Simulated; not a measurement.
An input and the part of its output that reports the observables at the nuclei.

The cell is a diffraction structure from the COD, ions relaxed with PBE at fixed cell.

```yaml
crystal:
  lattice:
    - [6.2660020871, 0.0, 0.0]
    - [-3.1330010435, 5.4265169876, 0.0]
    - [0.0, 0.0, 8.103]
  atoms:
    - { symbol: Tl, position: [0.0, 0.0, 0.0] }
    - { symbol: Tl, position: [0.0, 0.0, 0.5] }
    - { symbol: Tl, position: [0.6666666667, 0.3333333333, 0.1687576519] }
    - { symbol: Tl, position: [0.3333333333, 0.6666666667, 0.8312423481] }
    - { symbol: Mo, position: [0.6666666667, 0.3333333333, 0.6857377346] }
    - { symbol: Mo, position: [0.3333333333, 0.6666666667, 0.3142622654] }
    - { symbol: O, position: [0.6666666667, 0.3333333333, 0.4664615279] }
    - { symbol: O, position: [0.3333333333, 0.6666666667, 0.5335384721] }
    - { symbol: O, position: [0.1794419927, 0.8205580073, 0.2388831527] }
    - { symbol: O, position: [0.1794419927, 0.3588839855, 0.2388831527] }
    - { symbol: O, position: [0.6411160145, 0.8205580073, 0.2388831527] }
    - { symbol: O, position: [0.8205580073, 0.1794419927, 0.7611168473] }
    - { symbol: O, position: [0.3588839855, 0.1794419927, 0.7611168473] }
    - { symbol: O, position: [0.8205580073, 0.6411160145, 0.7611168473] }
kpoints:
  mp_grid: { grid: [4, 4, 3] }
scf:
  occupations: { method: fermi_dirac, width: 0.02 }
hamiltonian:
  xc: r2scan
  pseudopotentials: { kind: paw }
output:
  forces: true
  stress: true
  populations: true
  efg:
    quadrupole_moments_barn: { Mo: -0.022, O: -0.02558 }
    contact_densities: true
```

```sh
dft run input.yaml --threads 1 --pin off --max-ram 2560MiB --backend cpu --events-out ev --progress --plain --runs-dir out
```

Of the output, the block on the nuclei alone is shown; the set-up, the SCF iterations, energies, forces and stress are cut. One atom of each set with nearly equal values is shown.

```
--- PAW observables at the nuclei: V_zz in 10²¹ V/m², potentials from the cell's mean, atoms counted from 1 ---
  atom   1  Tl V_zz =    -9.900657   η = 0.0000   by run symmetry: allowed
            electrostatic potential = -17131.430486 V   contact ρ = 15277531.760842 e/Å³
  atom   2  Tl V_zz =   -10.773424   η = 0.0000   by run symmetry: allowed
            electrostatic potential = -17131.347017 V   contact ρ = 15277542.348164 e/Å³
  atom   3  Tl V_zz =   -22.760034   η = 0.0000   by run symmetry: allowed
            electrostatic potential = -17130.658940 V   contact ρ = 15277454.499309 e/Å³
  atom   5  Mo V_zz =    -1.460448   η = 0.0000   by run symmetry: allowed   C_q = +0.7769 MHz
            electrostatic potential = -6346.542665 V   contact ρ = 594879.866171 e/Å³
  atom   7  O  V_zz =    +3.082307   η = 0.0000   by run symmetry: allowed   C_q = -1.9065 MHz
            electrostatic potential = -623.117435 V   contact ρ = 2154.546298 e/Å³
  atom   9  O  V_zz =    +1.249546   η = 0.4161   by run symmetry: allowed   C_q = -0.7729 MHz
            electrostatic potential = -623.147193 V   contact ρ = 2155.283616 e/Å³
```

The run took 39 s of wall time (39 s of CPU time) and 1.2 GiB at its peak, on 1 thread of Arm Neoverse V1 (aarch64; 8 cores open to the job, memory cap 2.5 GiB, no GPU), a shared host with a load of 0.2 a core.

The largest force is 0.4 eV/Å, so the atoms aren't at the calculated equilibrium and relaxing them would move these values. Spin–orbit coupling is left out, which by the program's warning shifts gradients at and beside heavy atoms such as Tl by some per cent, and by up to a factor of two. The database entry as given showed forces above 3 eV/Å or a pressure above 30 GPa, though relaxing it moves no atom far.
